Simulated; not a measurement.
# EuF2 in the CdI2-type structure

The computed numbers are results of PBE, scalar-relativistic (collinear spin) in a plane-wave PAW code at 420 eV, Γ-centred 10×10×8 mesh, 0.05 eV Gaussian smearing. The datasets are the program's generated set soft_2.

```cif
data_structure
_symmetry_space_group_name_H-M 'P-3m1'
_symmetry_Int_Tables_number 164
_cell_length_a 3.9108
_cell_length_b 3.9108
_cell_length_c 5.1727
_cell_angle_alpha 90.000
_cell_angle_beta 90.000
_cell_angle_gamma 120.000
_cell_volume 68.51
loop_
_atom_site_label
_atom_site_type_symbol
_atom_site_symmetry_multiplicity
_atom_site_Wyckoff_symbol
_atom_site_fract_x
_atom_site_fract_y
_atom_site_fract_z
_atom_site_occupancy
Eu1 Eu 1 a 0.00000 0.00000 0.00000 1
F1 F 2 d 0.33333 0.66667 0.18749 1
```

This is a trial structure; measured cells of the compound in the Crystallography Open Database are in space group Fm-3m.

Magnetic state: ferromagnetic, site spin moments Eu 6.69 μB.

The cell above was scaled in volume, and shape and atoms were relaxed at each volume within its symmetry. Energies are counted from the cell above.

Cell and atoms are those of this level's equilibrium.

| V (Å³/atom) | ΔE (meV/atom) | P (GPa) | largest moment (μB) |
| --- | --- | --- | --- |
| 21.58 | 0.4 | 0.18 | 6.69 |
| 21.92 | 0.1 | 0.12 | 6.69 |
| 22.38 | 0.0 | 0.07 | 6.69 |
| 22.84 | 0.0 | 0.01 | 6.69 |
| 23.29 | 0.1 | -0.11 | 6.69 |
| 23.75 | 0.3 | -0.13 | 6.69 |
| 24.44 | 0.6 | -0.11 | 6.69 |

Task: Can a bulk modulus be trusted from these points?

Result: No. The energies are smooth (scatter 0.00 meV/atom), but the pressures don't fall steadily as the cell grows, and the fit's B0′ of 16.9 is out of the usual range: the curve is too flat or too lopsided over this range, as for soft or weakly bound crystals, and a third-order form can't fix it.

The fit puts its minimum at 22.60 Å³/atom, 1.0 % under the cell above, so zero pressure fixes the volume only loosely here.

 Spin–orbit coupling, which matters for such heavy elements, is left out. The run wasn't fully tested for a lower electronic state. Site moments are of spin, integrated over atomic spheres. The run is a metal.

Timing: 7 of the runs behind this (inputs of 3 atoms) took 89 s to 3 min of wall time each (median 2.7 min), on 2 threads (processor not recorded). Launch command: `dft run input.yaml --threads 2 --pin off --max-ram 2662MiB --backend cpu --events-out ev --progress --plain --runs-dir out`. The program was a development build.
